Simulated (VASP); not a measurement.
# SnS in VASP: one cell, several levels of theory, part 2 of 2

The system is SnS built on the zincblende prototype, a generated structure that needn't be the ground state.

VASP 6.6.1, plane waves, PAW. The steps go on from the part before.

### 3 r2SCAN

File INCAR:

```
ENCUT = 520.000000
SIGMA = 0.010000
EDIFF = 1.00e-07
ALGO = Normal
METAGGA = R2SCAN
PREC = Accurate
IBRION = -1
ISIF = 2
ISMEAR = 0
NBANDS = 17
NELM = 120
NSW = 0
LASPH = .TRUE.
LCHARG = .TRUE.
LELF = .TRUE.
LWAVE = .FALSE.
LREAL = .FALSE.
```

File KPOINTS:

```
KPOINTS created by Atomic Simulation Environment
0
Gamma
8 8 8
0 0 0
```

File KPOINTS_OPT:

```
special points
6
Reciprocal
0.0000000000 0.0000000000 0.0000000000 1
-0.5000000000 -0.5000000000 0.0000000000 1
-0.3750000000 -0.3750000000 0.2500000000 1
-0.3750000000 0.0000000000 0.3750000000 1
0.0000000000 0.0000000000 0.5000000000 1
-0.5000000000 -0.2500000000 0.2500000000 1
```

File POSCAR:

```
Sn S
 1.0000000000000000
     0.0000000000000000    3.3583901554000000    3.3583901554000000
     3.3583901554000000    0.0000000000000000    3.3583901554000000
     3.3583901554000000    3.3583901554000000    0.0000000000000000
 Sn  S
   1   1
Cartesian
  0.0000000000000000  0.0000000000000000  0.0000000000000000
  1.6791950776999998  1.6791950776999998  1.6791950776999998
```

Launch:

```
$ mpirun -np 1 vasp_std
```

Standard output, without the iteration lines:

```text
POSCAR found type information on POSCAR SnS
 POSCAR found :  2 types and       2 ions
 -----------------------------------------------------------------------------
|                                                                             |
|                                                                             |
|     You enforced a specific xc type in the INCAR file but a different       |
|     I HOPE YOU KNOW WHAT YOU ARE DOING!                                     |
|                                                                             |
 -----------------------------------------------------------------------------

 LDA part: xc-table for (None), standard interpolation
 POSCAR, INCAR and KPOINTS ok, starting setup
 FFT: planning ... GRIDC
 FFT: planning ... GRID_SOFT
 FFT: planning ... GRID
 WAVECAR not read
 entering main loop
 Start KPOINTS_OPT (optional k-point list driver)
k-point batch [1-6\6]
```

OSZICAR:

```text
N       E                     dE             d eps       ncg     rms          rms(c)
DAV:   1     0.107194727126E+03    0.10719E+03   -0.96637E+03   995   0.130E+03
DAV:   2    -0.213502054695E+02   -0.12854E+03   -0.12452E+03  1043   0.330E+02
DAV:   3    -0.365685235375E+02   -0.15218E+02   -0.15071E+02  1179   0.102E+02
DAV:   4    -0.370576879149E+02   -0.48916E+00   -0.48866E+00  1247   0.200E+01
DAV:   5    -0.370734204478E+02   -0.15733E-01   -0.15732E-01  1406   0.335E+00    0.512E+00
DAV:   6    -0.327996278045E+02    0.42738E+01   -0.20397E+00  1248   0.153E+01    0.405E+00
DAV:   7    -0.328301419158E+02   -0.30514E-01   -0.25836E-01  1137   0.293E+00    0.230E+00
DAV:   8    -0.328460572363E+02   -0.15915E-01   -0.40445E-02  1067   0.211E+00    0.216E-01
DAV:   9    -0.328460780928E+02   -0.20857E-04   -0.10796E-02  1243   0.634E-01    0.184E-01
DAV:  10    -0.328465110334E+02   -0.43294E-03   -0.13285E-03  1224   0.313E-01    0.782E-02
DAV:  11    -0.328468236462E+02   -0.31261E-03   -0.76124E-04  1147   0.181E-01    0.806E-02
DAV:  12    -0.328467668302E+02    0.56816E-04   -0.15839E-04  1254   0.139E-01    0.158E-02
DAV:  13    -0.328467657418E+02    0.10884E-05   -0.27031E-05  1372   0.519E-02    0.848E-03
DAV:  14    -0.328467656025E+02    0.13932E-06   -0.11997E-06  1269   0.121E-02    0.572E-03
DAV:  15    -0.328467653631E+02    0.23934E-06   -0.12137E-06  1141   0.126E-02    0.515E-04
DAV:  16    -0.328467653745E+02   -0.11394E-07   -0.57375E-08   540   0.194E-03
   1 F= -.32846765E+02 E0= -.32846765E+02  d E =-.131973E-48
       N       E                     dE             ncg
DAV:   1     0.608850934959E+03   -0.34196E+04      204
DAV:   2    -0.171042487766E+03   -0.77989E+03      220
DAV:   3    -0.259122746837E+03   -0.88080E+02      256
DAV:   4    -0.261612106456E+03   -0.24894E+01      253
DAV:   5    -0.261702460124E+03   -0.90354E-01      317
DAV:   6    -0.261703045250E+03   -0.58513E-03      251
DAV:   7    -0.261703074740E+03   -0.29489E-04      318
DAV:   8    -0.261703074963E+03   -0.22366E-06      261
DAV:   9    -0.261703074969E+03   -0.53533E-08      230
```

Parts of OUTCAR:

```text
k-points           NKPTS =     29   k-points in BZ     NKDIM =     29   number of bands    NBANDS=     17

   NELECT =      20.0000    total number of electrons

   dimension x,y,z NGX =    36 NGY =   36 NGZ =   36
   dimension x,y,z NGXF=    72 NGYF=   72 NGZF=   72

  energy-cutoff  :      520.00
  volume of cell :       75.76
      direct lattice vectors                 reciprocal lattice vectors
     0.000000000  3.358390155  3.358390155    -0.148880856  0.148880856  0.148880856
     3.358390155  0.000000000  3.358390155     0.148880856 -0.148880856  0.148880856
     3.358390155  3.358390155  0.000000000     0.148880856  0.148880856 -0.148880856

 k-points in reciprocal lattice and weights: KPOINTS created by Atomic Simulation Env
   0.00000000  0.00000000  0.00000000       0.002
   0.12500000  0.00000000  0.00000000       0.016
   0.25000000  0.00000000  0.00000000       0.016
   0.37500000  0.00000000  0.00000000       0.016
   0.50000000  0.00000000  0.00000000       0.008
   0.12500000  0.12500000  0.00000000       0.012
   0.25000000  0.12500000  0.00000000       0.047
   0.37500000  0.12500000  0.00000000       0.047
[... 21 more k-points ...]

 E-fermi :   2.5467

 k-point     1 :       0.0000    0.0000    0.0000
  band No.  band energies     occupation
      1     -19.8599      2.00000
      2     -19.8599      2.00000
      3     -19.8599      2.00000
      4     -19.8492      2.00000
      5     -19.8492      2.00000
      6     -10.6253      2.00000
      7      -2.7013      2.00000
      8       0.2358      2.00000
      9       0.2358      2.00000
     10       0.2358      2.00000
     11       4.4976      0.00000
     12       4.4976      0.00000
     13       4.4976      0.00000
     14       7.9807      0.00000
     15      10.7470      0.00000
     16      10.7470      0.00000
     17      11.9233      0.00000

 k-point     2 :       0.1250    0.0000    0.0000
  band No.  band energies     occupation
      1     -19.8602      2.00000
      2     -19.8594      2.00000
      3     -19.8594      2.00000
      4     -19.8491      2.00000
      5     -19.8491      2.00000
      6     -10.5660      2.00000
      7      -3.0306      2.00000
      8       0.1609      2.00000
      9       0.1609      2.00000
     10       0.4113      2.00000
     11       4.4239      0.00000
     12       4.6347      0.00000
     13       4.6347      0.00000
     14       8.5637      0.00000
     15      10.2568      0.00000
     16      10.2568      0.00000
     17      11.4223      0.00000

 k-point     3 :       0.2500    0.0000    0.0000
  band No.  band energies     occupation
      1     -19.8611      2.00000
      2     -19.8584      2.00000
      3     -19.8583      2.00000
      4     -19.8489      2.00000
      5     -19.8489      2.00000
      6     -10.4132      2.00000
      7      -3.6936      2.00000
      8      -0.0031      2.00000
      9      -0.0031      2.00000
     10       0.5928      2.00000
     11       4.6483      0.00000
     12       4.9163      0.00000
     13       4.9163      0.00000
     14       9.3515      0.00000
     15      10.0033      0.00000
     16      10.0033      0.00000
     17      11.3451      0.00000

 k-point     4 :       0.3750    0.0000    0.0000
  band No.  band energies     occupation
      1     -19.8620      2.00000
      2     -19.8576      2.00000
      3     -19.8575      2.00000
      4     -19.8485      2.00000
      5     -19.8484      2.00000
      6     -10.2439      2.00000
      7      -4.2666      2.00000
      8      -0.1483      2.00000
      9      -0.1482      2.00000
     10       0.5776      2.00000
     11       5.1187      0.00000
     12       5.1188      0.00000
     13       5.2957      0.00000
     14       9.4168      0.00000
     15      10.4175      0.00000
     16      10.4175      0.00000
     17      11.2600      0.00000

 k-point     5 :       0.5000    0.0000    0.0000
  band No.  band energies     occupation
      1     -19.8624      2.00000
      2     -19.8573      2.00000
      3     -19.8573      2.00000
      4     -19.8482      2.00000
      5     -19.8482      2.00000
      6     -10.1679      2.00000
      7      -4.4907      2.00000
      8      -0.2040      2.00000
      9      -0.2040      2.00000
     10       0.5413      2.00000
     11       5.1777      0.00000
     12       5.1777      0.00000
     13       5.6932      0.00000
     14       9.5171      0.00000
     15      10.5632      0.00000
     16      11.0232      0.00000
     17      11.0232      0.00000

 k-point     6 :       0.1250    0.1250    0.0000
  band No.  band energies     occupation
      1     -19.8609      2.00000
      2     -19.8589      2.00000
      3     -19.8589      2.00000
      4     -19.8494      2.00000
      5     -19.8488      2.00000
      6     -10.5461      2.00000
      7      -3.1182      2.00000
      8       0.0366      2.00000
      9       0.0366      2.00000
     10       0.6794      2.00000
     11       4.0810      0.00000
     12       4.8392      0.00000
     13       4.8392      0.00000
     14       8.7512      0.00000
     15       9.4592      0.00000
     16      10.9209      0.00000
     17      12.3135      0.00000

 k-point     7 :       0.2500    0.1250    0.0000
  band No.  band energies     occupation
      1     -19.8618      2.00000
      2     -19.8580      2.00000
      3     -19.8579      2.00000
      4     -19.8495      2.00000
      5     -19.8485      2.00000
      6     -10.4237      2.00000
      7      -3.6246      2.00000
      8      -0.1833      2.00000
      9      -0.1510      2.00000
     10       1.0186      2.00000
     11       3.9824      0.00000
     12       5.1614      0.00000
     13       5.1848      0.00000
     14       8.9246      0.00000
     15       9.6792      0.00000
     16      10.7991      0.00000
     17      11.9773      0.00000

[... the tables of k-points 8 to 29 left out ...]

  Total       -1.5954403     -1.5954403     -1.5954403      0.0000000     -0.0000000     -0.0000000
  in kB      -33.7417580    -33.7417580    -33.7417580      0.0000000     -0.0000000     -0.0000000
  external PRESSURE =     -33.7417580 kB  Pullay stress =       0.0000000 kB

 POSITION                                       TOTAL-FORCE (eV/Angst)
 -----------------------------------------------------------------------------------
      0.00000      0.00000      0.00000        -0.000000     -0.000000     -0.000000
      1.67920      1.67920      1.67920         0.000000      0.000000      0.000000
 -----------------------------------------------------------------------------------
    total drift:                                0.000002      0.000002      0.000002

  FREE ENERGIE OF THE ION-ELECTRON SYSTEM (eV)
  ---------------------------------------------------
  free  energy   TOTEN  =       -32.8467653745 eV

  energy  without entropy=      -32.8467653745  energy(sigma->0) =      -32.84676537
```

Hardware: 1 MPI rank of Intel Xeon 6975P-C, shared host.

The levels at the points of KPOINTS_OPT are read from vasprun.xml.

Levels at the named points, in eV from the top of band v (v: the last filled band by count, c: the next):

| point | v−1 | v | c | c+1 |
| --- | --- | --- | --- | --- |
| Γ | -2.21 | -2.21 | 2.05 | 2.05 |
| X | -3.26 | -0.49 | 0.50 | 4.50 |
| U | -3.08 | -0.37 | 1.53 | 3.66 |
| K | -3.08 | -0.37 | 1.53 | 3.66 |
| L | -2.65 | -1.90 | 2.73 | 2.73 |
| W | -3.45 | 0.00 | 2.14 | 2.39 |

The r2SCAN gap is 0.50 eV and indirect (W to X), with 0.99 eV as the least direct one. Pressure: -3.37 GPa; the forces vanish within 0.01 eV/Å.

The maps below are laid out on this run's own conventional cell (a, b, c = 6.717, 6.717, 6.717 Å).

Density in a lattice plane of the grid's cell (edges 6.72 and 6.72 Å, at 0.000 of the third edge), which holds Sn.

Ten even steps from ' ' (0.01 e/Å³) to '@' (12.49 e/Å³):
```
**++::                                      ::++
::..                                          ..
                                                
                                                
                                                
                                                
                                                
                      ..::..                    
                    ::++**++::                  
                    --##@@##--                  
                    ::++**++::                  
                      ..::..                    
                                                
                                                
                                                
                                                
                                                
::..                                          ..
**++::                                      ::++
@@##--                                      --##
```
Columns run along the first of these edges and rows up along the second, over one cell in 24 and 20 even steps from the bottom left corner. Atoms in the plane (fractional): Sn at (0.00, 0.00), Sn at (0.50, 0.50).

ELF in the same plane.

Ten even steps from '0' (0.00) to '9' (0.83):
```
213543100000000000134531
345432110000000001123454
554322121100000112122345
433222332100000123322233
111123332111111123332111
000123322233433222332100
000112122345554322121100
000001123454345432110000
000000134531213543100000
000000134522922543100000
000000134531213543100000
000001123454345432110000
000112122345554322121100
000123322233433222332100
111123332111111123332111
433222332100000123322233
554322121100000112122345
345432110000000001123454
213543100000000000134531
922543100000000000134522
```
Columns run along the first of these edges and rows up along the second, over one cell in 24 and 20 even steps from the bottom left corner. Atoms in the plane (fractional): Sn at (0.00, 0.00), Sn at (0.50, 0.50).

Both are smooth fields of the valence electrons: close to the nuclei they are not physical.

Outside the cores ELF peaks at 0.87 in the shell around S, 0.9 Å from S.

### 4 Results

This closing draws on all 2 parts.

| level | gap (eV) | pressure (GPa) | unnamed code: gap (eV) | unnamed code: pressure (GPa) |
| --- | --- | --- | --- | --- |
| PBE | 0.44 | -2.60 | 0.44 | -2.57 |
| r2SCAN | 0.50 | -3.37 | 0.50 | -3.35 |

The gap runs from 0.44 eV (PBE) to 0.50 eV (r2SCAN). Spin-orbit coupling is left out, though the cell holds Sn (Z = 50); in an element this heavy it can shift bands and gaps by tenths of an eV. The pressure is highest with PBE (-2.6 GPa) and lowest with r2SCAN (-3.4 GPa), which orders the cells that they would relax to. The two programs agree on the gap within 0.01 eV, far less than the spread between functionals. Datasets and cutoffs are each program's own.

Wall time of the runs with 2 atoms in the input: PBE single point, 15 s; r2SCAN single point, 64 s. They ran on one MPI rank of Intel Xeon 6975P-C. The times give a sense of scale, and aren't a controlled comparison. The machines were shared with other jobs.
